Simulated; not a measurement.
## NaTe: from a guess to a relaxed structure

Method: DFT PBE, scalar-relativistic, plane waves, PAW. Cutoff 420 eV, Gaussian smearing, Γ-centred meshes. Cell and atoms relax first on a coarse mesh, the cell is then made exact in the group found at 0.06 to 0.08 Å, and last on a converged mesh; the steps can't lower the symmetry of their start. No spin polarisation.

A trial structure of NaTe was built thus: random cell by space group and Wyckoff sites (C2, No. 5). The dimensions are guesses.

Space group C2 (No. 5). a = 4.653 Å, b = 5.826 Å, c = 4.707 Å, α = 90.00°, β = 98.90°, γ = 90.00°
| atom | site | symmetry | x | y | z |
| --- | --- | --- | --- | --- | --- |
| Na | 2a | 2 | 0.5000 | 0.1628 | 0.0000 |
| Te | 2b | 2 | 0.5000 | 0.5879 | 0.5000 |

Energies over the elements count from the elements' standard structures at the same level, with no fitted energy shifts.

Question: What does it relax into?

Answer: The symmetry goes from C2 (No. 5) to P4/mmm (No. 123). The end has the CuAu (L1_0) type. The volume per atom shrinks by 10.7 %, from 31.5 to 28.1 Å³. The shortest distance goes from 3.07 Å (Na–Te) to 3.37 Å (Na–Te). The end is written in a standard setting, so origin, axes and order of atoms can differ from the start's. Conventional cell: a = 3.530 Å, c = 4.516 Å. Na has 8 Te at 3.37 Å and 4 Na at 3.53 Å; Te is surrounded by 8 Na at 3.37 Å and 4 Te at 3.53 Å.

```cif
data_structure
_symmetry_space_group_name_H-M 'P 1'
_symmetry_Int_Tables_number 1
_cell_length_a 3.5295
_cell_length_b 3.5295
_cell_length_c 4.5161
_cell_angle_alpha 90.000
_cell_angle_beta 90.000
_cell_angle_gamma 90.000
_cell_volume 56.26
loop_
_atom_site_label
_atom_site_type_symbol
_atom_site_fract_x
_atom_site_fract_y
_atom_site_fract_z
_atom_site_occupancy
Na1 Na 0.50000 0.50000 0.00000 1
Te1 Te 0.00000 0.00000 0.50000 1
```

Question: Give its energy and gap.

Answer:

| Quantity | Value |
| --- | --- |
| Energy over the elements | −0.62 eV/atom |
| Gap on the 12×12×10 mesh of the 2-atom cell | 0 eV (a metal) |

The last run used Gaussian smearing of 0.10 eV. The end has Cmmm (No. 65) at a tolerance of 0.01 Å; the cell shown is made exact in the group found at 0.05 Å. These runs have no spin–orbit coupling, which can matter for Te. An odd number of electrons in the primitive cell allows no gap without spin; a larger cell or a magnetic state could open one. The cell is a metal run without spin; a magnetic state may lie lower. The reference form of Te is held partly by dispersion forces, which this level lacks. Symmetry constrained the relaxation, so the result can be a saddle point. Another cell of the same search, in P6_3/mmc, lies 88 meV/atom lower, so this cell isn't the stable form at this level.

Run times: 3 of the runs behind this (PBE cell relaxation; inputs of 2 to 12 atoms) took 19 s to 8.5 min of wall time each, on one thread of Arm Neoverse V2. Launch command: `dft run input.yaml --threads 1 --pin off --max-ram 2560MiB --backend cpu --events-out ev --progress --plain --runs-dir out`. The hosts were shared with other jobs. The program was a development build.
